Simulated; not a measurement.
# Structure search: one TiPd candidate

Computed with an electronic-structure code, DFT PBE, scalar-relativistic, plane waves, PAW. Cutoff 420 eV, Gaussian smearing, Γ-centred meshes. Cell and atoms relax first on a coarse mesh and then on a finer one. In between, the cell is made exact in the group found at 0.06 Å. In metals the finer mesh still leaves noise of several meV/atom or more. The steps can't lower the symmetry of their start. No spin polarisation in the relaxation; trial moments died out in a coarse test.

A trial structure of TiPd was built thus: close-packed layers stacked AB (P-6m2, No. 187) (elements of the layers in order: Pd Ti). The dimensions are guesses.

```yaml
crystal:
  lattice:
    - [2.83464, 0.00000, 0.00000]
    - [-1.41732, 2.45487, 0.00000]
    - [0.00000, 0.00000, 4.65400]
  atoms:
    - { symbol: Ti, position: [0.33333, 0.66667, 0.50000] }
    - { symbol: Pd, position: [0.00000, 0.00000, 0.00000] }
```

The zero of energy is the elements' standard structures at the same level; no fitted shifts are applied.

Problem. Describe the relaxed structure.

Solution. The symmetry stays P-6m2 (No. 187). The volume per atom shrinks by 1.8 %, from 16.2 to 15.9 Å³. The shortest distance goes from 2.83 Å (Pd–Pd and Ti–Ti) to 2.75 Å (Ti–Pd). Conventional cell: a = 2.901 Å, c = 4.364 Å. Around Ti lie 6 Pd at 2.75 Å and 6 Ti at 2.90 Å; Pd is surrounded by 6 Ti at 2.75 Å and 6 Pd at 2.90 Å.

```
Ti Pd
1.0
     2.90088    0.00000    0.00000
    -1.45044    2.51224    0.00000
     0.00000    0.00000    4.36386
Ti Pd
1 1
Direct
  0.33333 0.66667 0.50000
  0.00000 0.00000 0.00000
```

Problem. Give its energy and gap.

Solution.

| Property | Result |
| --- | --- |
| Energy over the elements | −0.35 eV/atom |
| Gap on the 24×24×12 mesh of the 2-atom cell | 0 eV (a metal) |

A negative formation energy is needed for stability but isn't enough: competing phases decide.

The last run used Gaussian smearing of 0.10 eV. A later test with randomly moved atoms came back to the same energy, though modes that don't fit the test's cell weren't probed.

Wall-clock times with 2 atoms in the input, where recorded: PBE single point (2 runs), 2.5 to 13 s each; PBE cell relaxation (2 runs), 14 s to 4.3 min each. They ran on one thread of Arm Neoverse N1. Launch command: `dft run input.yaml --threads 1 --pin off --max-ram 2560MiB --backend cpu --events-out ev --progress --plain --runs-dir out`. The times give a sense of scale, and aren't a controlled comparison. The hosts were shared, so the times are rough. The program was a development build.
